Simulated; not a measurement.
All numbers below come from DFT PBE, scalar-relativistic, plane waves, PAW. All cells share a 420 eV cutoff and Γ-centred k meshes spaced at most about 0.3 Å⁻¹ (about 0.25 or finer for metals, 2π included). No spin polarisation in the final relaxations.

Temperature and zero-point effects are left out. All come from trial cells, and lower structures may exist.

**Question.** Which of these relaxed structures of Ga2Te3Pd is the lowest in energy?
A.

```xyz
6
Lattice="7.2043 0.0000 0.0000 -3.6022 6.2391 0.0000 0.0000 0.0000 3.9199" Properties=species:S:1:pos:R:3 pbc="T T T"
Ga    0.0000    0.0000    0.0000
Ga    3.6022    2.0797    1.9600
Te    1.7106    3.1718    0.0000
Te    0.0000    6.1346    0.0000
Te   -1.7106    3.1718    0.0000
Pd    0.0000    4.1594    1.9600
```

B.

```xyz
6
Lattice="3.8340 2.2136 3.2509 -3.8340 2.2136 3.2509 0.0000 -4.4272 3.2509" Properties=species:S:1:pos:R:3 pbc="T T T"
Ga    0.0000    0.0000    6.2714
Ga    0.0000    0.0000    3.4814
Te   -1.9170    1.1068    1.6255
Te    1.9170    1.1068    1.6255
Te    0.0000   -2.2136    1.6255
Pd    0.0000    0.0000    0.0000
```

C.

```xyz
6
Lattice="7.4285 0.0000 0.0000 -3.7142 6.4332 0.0000 0.0000 0.0000 3.7764" Properties=species:S:1:pos:R:3 pbc="T T T"
Ga    0.0000    4.2888    0.0000
Ga    3.7142    2.1444    0.0000
Te    3.7142    0.0000    1.8882
Te    1.8571    3.2166    1.8882
Te   -1.8571    3.2166    1.8882
Pd    0.0000    0.0000    0.0000
```

**Answer.** B. It has space group R-3m (No. 166); the next, A, with space group P-6m2 (No. 187), lies 90 meV/atom higher. Counting Te atoms around Ga and Pd (those within 1.25 times the shortest such distance or 1.15 times the sum of covalent radii, 1.27 where that leaves under three; the shortest distance is added where it exceeds 1.18 times the sum of covalent radii; a slash parts the counts of unlike sites), the lowest has Ga 3, Pd 6 and the next has Ga 6/6 from 3.6 Å, Pd 6.

Spin–orbit coupling, which can matter for Te, is left out. Cells relaxed within their symmetry can be saddle points. Some types were kept out of the candidates beforehand, so the set may lack a known form.

Time and hardware: 3 of the runs behind this (PBE cell relaxation; inputs of 6 atoms) needed 2.9 to 6.7 min of wall time each, on one thread of Arm Neoverse V2. Launch command: `dft run input.yaml --threads 1 --pin off --max-ram 2560MiB --backend cpu --events-out ev --progress --plain --runs-dir out`. The hosts were shared with other jobs. The program was a development build.
